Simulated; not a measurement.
Theory: DFT PBE, scalar-relativistic, plane waves, PAW. Settings: cutoff 420 eV, Γ-centred meshes spaced at most about 0.3 Å⁻¹, and about 0.25 Å⁻¹ or finer for metals (2π included), Gaussian smearing. Spin is collinear in cells that carry moments; the others ran without spin or lost their moments.

These are static total energies at zero pressure.

Compare these two cells of BeZn₂S₂O, each relaxed at this level.

A. (no moments)

```
Be Zn S O
1.0
     3.99043    0.00000    0.00000
     0.00000    3.99043    0.00000
     0.00000    0.00000    6.89691
Be Zn S O
1 2 2 1
Cartesian
  0.0000 0.0000 0.0000
  1.9952 0.0000 3.6701
  0.0000 1.9952 3.2268
  1.9952 0.0000 6.3489
  0.0000 1.9952 0.5480
  1.9952 1.9952 0.0000
```

B. (parallel moments up to 0.4 μB)

```
Be Zn S O
1.0
     7.21160    0.00000    0.00000
    -3.60580    6.24543    0.00000
     0.00000    0.00000    8.36280
Be Zn S O
2 4 4 2
Direct
  0.00000 0.00000 0.62003
  0.00000 0.00000 0.37997
  0.33333 0.66667 0.65268
  0.66667 0.33333 0.65268
  0.66667 0.33333 0.34732
  0.33333 0.66667 0.34732
  0.50000 0.00000 0.50000
  0.00000 0.50000 0.50000
  0.50000 0.50000 0.50000
  0.00000 0.00000 0.00000
  0.00000 0.00000 0.20655
  0.00000 0.00000 0.79345
```

Question: Which is lower in energy, and by how much?

Answer: They are level within the accuracy (4 meV/atom apart, with A the lower in these runs). A has space group P-4m2 (No. 115), 18.3 Å³/atom and no gap on its mesh; B has space group P6/mmm (No. 191), 31.4 Å³/atom and no gap. Counting O or S atoms around Be and Zn (for each partner element, those within 1.25 times its shortest distance or 1.15 times the sum of covalent radii, where it is the nearest in units of that sum or under 1.3; the shortest distance is added where it is long for a bond), A has Be 4, Zn 1 from 2.7 Å and B has Be 1, Zn 3. Their magnetic states differ too. Even the lower one lies +0.07 eV/atom against the reference forms of the elements (uncorrected), a margin that errors in the energy of the gaseous reference can exceed. Both come from invented guesses. The lowest form computed isn't among them: it has space group P4/mmm (No. 123), 24.4 Å³/atom and lies 295 meV/atom below the best shown.

The k mesh leaves some 4 meV/atom of noise in the energy of each metallic cell. No dispersion correction is applied, so the spacing and binding between layers, chains or molecules are poorly described (P6/mmm), and this can change margins and order among such cells. The zero gap of P-4m2 may come from the functional, which often closes small gaps. The magnetic state reached may not be the lowest. Cells relaxed within their symmetry can be saddle points. Some candidate types were left out of the draw beforehand, so a known form may be missing.
